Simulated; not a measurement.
Computed with DFT PBE, scalar-relativistic, plane waves, PAW. All cells share a 420 eV cutoff and Γ-centred k meshes spaced at most about 0.3 Å⁻¹ (about 0.25 or finer for metals, 2π included). No spin polarisation.

Each guess is relaxed in cell and atoms at zero pressure, on a coarse mesh first where it starts far from rest and then on a converged one. The steps can't lower the symmetry of the start, but it can rise. Energies are static (0 K, no zero-point motion).

Two unrelaxed guesses for Si2Cl:

A.

```
Si Cl
1.0
     3.65598    0.00000    0.00000
     0.00000    3.65598    0.00000
     0.00000    0.00000    4.54149
Si Cl
2 1
Cartesian
  1.8280 1.8280 2.2707
  1.8280 1.8280 0.0000
  0.0000 0.0000 2.2707
```

B.

```
Si Cl
1.0
    -2.07649    2.07649    2.77494
     2.07649   -2.07649    2.77494
     2.07649    2.07649   -2.77494
Si Cl
2 1
Direct
  0.75000 0.25000 0.50000
  0.25000 0.75000 0.50000
  0.00000 0.00000 0.00000
```

Question: Do they relax into the same structure? If not, which is lower?

Answer: No. A ends lower, by 220 meV/atom. A: P4/mmm at 20.2 Å³/atom → P4/mmm at 21.6 Å³/atom; B: I4/mmm at 16.0 Å³/atom → I4/mmm at 22.5 Å³/atom. Counting Cl atoms around Si (those within 1.25 times the shortest such distance or 1.15 times the sum of covalent radii, 1.27 where that leaves under three; the shortest distance is added where it exceeds 1.18 times the sum of covalent radii; a slash parts the counts of unlike sites), the end of A has Si 4 from 2.5 Å/8 from 3.6 Å and the end of B has Si 4 from 2.9 Å. The end of A and the end of B both hold Si–Si chains. End of A. Conventional cell: a = 3.597 Å, c = 5.011 Å. Si on its first site has 2 Si at 2.51 Å and 4 Cl at 2.54 Å; Si on its second site is surrounded by 2 Si at 2.51 Å; around Cl lie 4 Si at 2.54 Å. End of B. Conventional cell: a = 5.252 Å, c = 4.903 Å. Around Si lie 2 Si at 2.45 Å and 4 Cl at 2.90 Å; around Cl lie 8 Si at 2.90 Å.

Ends held by symmetry can be saddle points. Neither end is the lowest form computed: that has space group R-3m (No. 166) and lies 0.75 eV/atom below the better end. Even the lowest of the cells shown lies +0.65 eV/atom against the elements. In P4/mmm, I4/mmm an odd number of electrons in the primitive cell allows no gap without spin; a larger cell or a magnetic state could open one. Some structure types and database cells were kept out of the candidates from the start, so a known form may be missing.
